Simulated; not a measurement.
## Two states of VO

```xyz
4
Lattice="4.3203 2.1602 2.1602 2.1602 4.3203 2.1602 2.1602 2.1602 4.3203" Properties=species:S:1:pos:R:3 pbc="T T T"
V     0.0000    0.0000    0.0000
V     4.3203    4.3203    4.3203
O     2.1602    2.1602    2.1602
O     6.4805    6.4805    6.4805
```

Level: r2SCAN; 500 eV; 7×7×7 Γ-centred mesh; fermi-dirac occupations (width 0.1 eV); the program, fixed geometry.

State A: V1 up, V2 up (collinear spin). State B: V1 down, V2 up (collinear spin).

**Question.** Compare the two self-consistent states.

**Answer.** State B is lower by 168.2 meV an atom at zero smearing; in free energy at this smearing B lies -160.9 meV an atom from A.

| state | free energy (meV/atom) | largest moment in a small sphere (μB) | net moment (μB/cell) | gap on mesh (eV) | pressure (GPa) | largest force (eV/Å) |
| --- | --- | --- | --- | --- | --- | --- |
| A | 160.9 | 2.19 | 5.69 | metal | 4.1 | 0.00 |
| B | 0.0 | 2.18 | 0.00 | 1.38 | -0.9 | 0.00 |

Origin: a known structure type with other elements, at an estimated volume, so it need not be a known compound. Caveats: semilocal functionals often miss the gap of such magnets; the k mesh is coarse if the cell is a metal.

Cost: of two timed runs behind this (inputs of 4 atoms), the shorter took 26 s of wall time and the longer 81 s, on one thread (processor not recorded). The program was a development build.
